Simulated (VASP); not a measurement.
The system is MoSe2.

```xyz
3
Lattice="0.0000 3.1517 3.1517 3.1517 0.0000 3.1517 3.1517 3.1517 0.0000" Properties=species:S:1:pos:R:3 pbc="T T T"
Mo    0.0000    0.0000    0.0000
Se    1.5759    1.5759    1.5759
Se    4.7276    4.7276    4.7276
```

Measurements of this composition are mostly on another form, of space group No. 194.

Base run:

```yaml
Program: VASP 6.6.1
Functional: PBEsol
Potentials_or_basis: VASP PAW PBE potentials, release 64 (Mo_sv, Se)
Cutoff: 520 eV
k_mesh: 5 × 5 × 5
Occupations: gaussian, width 0.05 eV
Spin: collinear spin, ferromagnetic start
Starting_moments: "[1.0, 0.0, 0.0] μB"
Hubbard_terms: Mo d U = 4 eV
```

Its results: pressure 0.9 GPa.

Task: The run is repeated on the same cell with these changes: further incar settings from ALGO = Fast; EDIFF = 1e-07; NBANDS = 24 to ALGO = Normal; EDIFF = 1e-06; fixed moment from none to 0 μB. What comes out?

Result: Pressure -7.2 GPa.

Caveats: the PAW data sets were made with another functional, which shifts forces and pressure a little; the total moment is fixed, so each spin has its own Fermi level (some runs).

Run times: of two timed runs behind this (PBEsol+U single point; inputs of 3 atoms), the shorter took 22 s of wall time and the longer 23 s, on one MPI rank of Intel Xeon 6975P-C (Granite Rapids). Launch command: `mpirun -np 1 vasp_std > vasp.out`. The hosts were shared with other jobs.
